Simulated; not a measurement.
CSnHH, SiSnHH, GeSnHH: one prototype (chair-type functionalised monolayer), with C, Si, Ge on the same site. Each was relaxed with r2SCAN, and the gaps are read on those cells (d direct, i indirect). No spin polarisation and no zero-point or thermal terms; whether a cell exists isn't addressed.

```csv
compound,a (Å),"gap, PBE (eV)","gap, r2SCAN (eV)","gap, HSE06 (eV)"
CSnHH,3.576,2.27 d (Γ),2.60 d (Γ),3.15 d (Γ)
SiSnHH,4.273,1.38 d (Γ),1.67 d (Γ),2.05 d (Γ)
```

**Question.** Fill in the row for GeSnHH.

**Answer.**

| compound | a (Å) | gap, PBE (eV) | gap, r2SCAN (eV) | gap, HSE06 (eV) |
| --- | --- | --- | --- | --- |
| GeSnHH | 4.340 | 0.78 d (Γ) | 1.06 d (Γ) | 1.42 d (Γ) |

Around Ge lie 1 H at 1.54 Å and 3 Sn at 2.62 Å; around Sn lie 1 H at 1.72 Å and 3 Ge at 2.62 Å; around H lie 1 Ge at 1.54 Å; around H lie 1 Sn at 1.72 Å.

Spin-orbit coupling is left out, which matters wherever the heavy atoms make up the band edges.

The meshes of the hybrids are coarse, so their gaps aren't converged to the digits shown.

For some runs the program warns that the potential is rough where the density is thin, which bears on empty states near the vacuum.

Run times: 15 timed runs behind this (inputs of 4 atoms) needed 6.2 s to 2.5 min of wall time each (median 15 s), on 4 threads of various Arm Neoverse and Intel Xeon processors. Of these: PBE band structure (3 runs), 6.2 to 10 s each; HSE06 single point (3 runs), 73 s to 2.5 min each. This isn't a like-for-like benchmark. The hosts were shared, and the program was a development build.
